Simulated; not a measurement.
A 3-atom cell of MgF2 built on the fluorite structure (relaxed group Fm-3m), relaxed with r2SCAN. The symmetry is Fm-3m (No. 225, cubic); a = 4.923 Å in the conventional setting, 9.94 Å³ an atom. Mg has 8 F at 2.13 Å; F has 4 Mg at 2.13 Å.

```cif
data_structure
_symmetry_space_group_name_H-M 'P 1'
_symmetry_Int_Tables_number 1
_cell_length_a 3.4809
_cell_length_b 3.4809
_cell_length_c 3.4809
_cell_angle_alpha 60.000
_cell_angle_beta 60.000
_cell_angle_gamma 60.000
_cell_volume 29.82
loop_
_atom_site_label
_atom_site_type_symbol
_atom_site_fract_x
_atom_site_fract_y
_atom_site_fract_z
_atom_site_occupancy
Mg1 Mg 0.00000 0.00000 0.00000 1
F1 F 0.75000 0.75000 0.75000 1
F2 F 0.25000 0.25000 0.25000 1
```

4 runs of a PAW code on this cell differ in the functional (and in the settings that go with it). Levels are in eV from each run's valence top; v1 is the last filled band, c1 the first empty one.

Run A, mean stress +5.3 GPa (compression positive):
```
point     v4     v3     v2     v1     c1     c2
    Γ  -2.74  -0.67  -0.67  -0.67   6.50  15.07
    X  -3.44  -0.36  -0.36   0.00  11.47  12.58
    U  -3.10  -0.89  -0.75  -0.11  11.88  13.14
```

Run B, mean stress 0.0 GPa (compression positive):
```
point     v4     v3     v2     v1     c1     c2
    Γ  -2.78  -0.69  -0.69  -0.69   7.34  16.14
    X  -3.47  -0.37  -0.37   0.00  12.22  13.67
    U  -3.13  -0.90  -0.76  -0.11  12.61  14.32
```

Run C, mean stress +0.8 GPa (compression positive):
```
point     v4     v3     v2     v1     c1     c2
    Γ  -2.91  -0.70  -0.70  -0.70   9.47  18.22
    X  -3.64  -0.38  -0.38   0.00  14.43  15.78
    U  -3.28  -0.93  -0.79  -0.11  14.90  16.48
```

Run D, mean stress +0.9 GPa (compression positive):
```
point     v4     v3     v2     v1     c1     c2
    Γ  -2.90  -0.71  -0.71  -0.71   8.70  17.44
    X  -3.63  -0.38  -0.38   0.00  13.66  15.00
    U  -3.27  -0.93  -0.79  -0.11  14.13  15.68
```

Task: Match the runs to PBE, r2SCAN, HSE06, PBE0.

Result: A is PBE, B is r2SCAN, C is PBE0, D is HSE06. In order of the gap: PBE 6.50, r2SCAN 7.34, HSE06 8.70, PBE0 9.47 eV. The stress vanishes for r2SCAN, which relaxed the cell.

No spin polarisation and no zero-point or thermal motion; the cell was built from a prototype and may be hypothetical.

The stress of a hybrid is loosely converged in these runs.

The meshes of the hybrids are coarse, so their gaps aren't converged to the digits shown.

Wall-clock times with 3 atoms in the input: PBE band structure, 0.8 s on 2 threads; r2SCAN single point, 1.5 s on 2 threads; PBE relaxation, 1.9 s on 2 threads; r2SCAN relaxation, 4.9 s on 2 threads; PBE0 single point, 16 s on one NVIDIA H100 GPU, with 2 threads; HSE06 single point, 32 s on one NVIDIA H100 GPU, with 2 threads. They ran on 2 threads of AMD EPYC 7R13 (Zen 3), plus one NVIDIA H100 GPU for 2 of the runs. This isn't a like-for-like benchmark. The hosts were shared, and the program was a development build.
